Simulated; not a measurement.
Theory: DFT PBE, scalar-relativistic, plane waves, PAW. All cells share a 420 eV cutoff and Γ-centred k meshes spaced at most about 0.3 Å⁻¹ (about 0.25 or finer for metals, 2π included). No spin polarisation.

Temperature and zero-point effects are left out.

Question: Order these relaxed structures of LiP3 by energy, lowest first, with the energy over the lowest of them.
A.

Space group P6_3/mmc (No. 194). a = 7.895 Å, b = 7.895 Å, c = 5.226 Å, α = 90.00°, β = 90.00°, γ = 120.00°
```json
{"atom": "Li", "site": "2b", "symmetry": "-6m2", "x": "0.0000", "y": "0.0000", "z": "0.2500"}
{"atom": "Li", "site": "2c", "symmetry": "-6m2", "x": "0.3333", "y": "0.6667", "z": "0.2500"}
{"atom": "P", "site": "12k", "symmetry": ".m.", "x": "0.1719", "y": "0.3438", "z": "0.9640"}
```

B.

Space group P6_3/mmc (No. 194). a = 4.253 Å, b = 4.253 Å, c = 7.840 Å, α = 90.00°, β = 90.00°, γ = 120.00°
| atom | site | symmetry | x | y | z |
| --- | --- | --- | --- | --- | --- |
| Li | 2c | -6m2 | 0.3333 | 0.6667 | 0.2500 |
| P | 2b | -6m2 | 0.0000 | 0.0000 | 0.2500 |
| P | 4f | 3m. | 0.3333 | 0.6667 | 0.6040 |

C.

Space group I-42d (No. 122). a = 5.879 Å, b = 5.879 Å, c = 8.783 Å, α = 90.00°, β = 90.00°, γ = 90.00°
| atom | site | symmetry | x | y | z |
| --- | --- | --- | --- | --- | --- |
| Li | 4a | -4.. | 0.0000 | 0.0000 | 0.0000 |
| P | 8d | .2. | 0.2500 | 0.7959 | 0.3750 |
| P | 4b | -4.. | 0.5000 | 0.5000 | 0.0000 |

Answer: C (0 meV/atom), A (92 meV/atom), B (534 meV/atom). Forms: C I-42d; A P6_3/mmc; B anti-Na3As type, P6_3/mmc. Counting P atoms around Li (those within 1.25 times the shortest such distance or 1.15 times the sum of covalent radii, 1.27 where that leaves under three; a plus sign parts nearer from farther groups; a slash parts the counts of unlike sites): C has Li 4; A has Li 6/12; B has Li 3+8. C holds P–P bonds in all directions (shortest 2.19 Å); A holds P–P chains (shortest 2.24 Å); B holds P–P pairs (shortest 2.29 Å). All come from invented guesses.

Cells relaxed within their symmetry can be saddle points. Some structure types and database cells were kept out of the candidates from the start, so a known form may be missing.
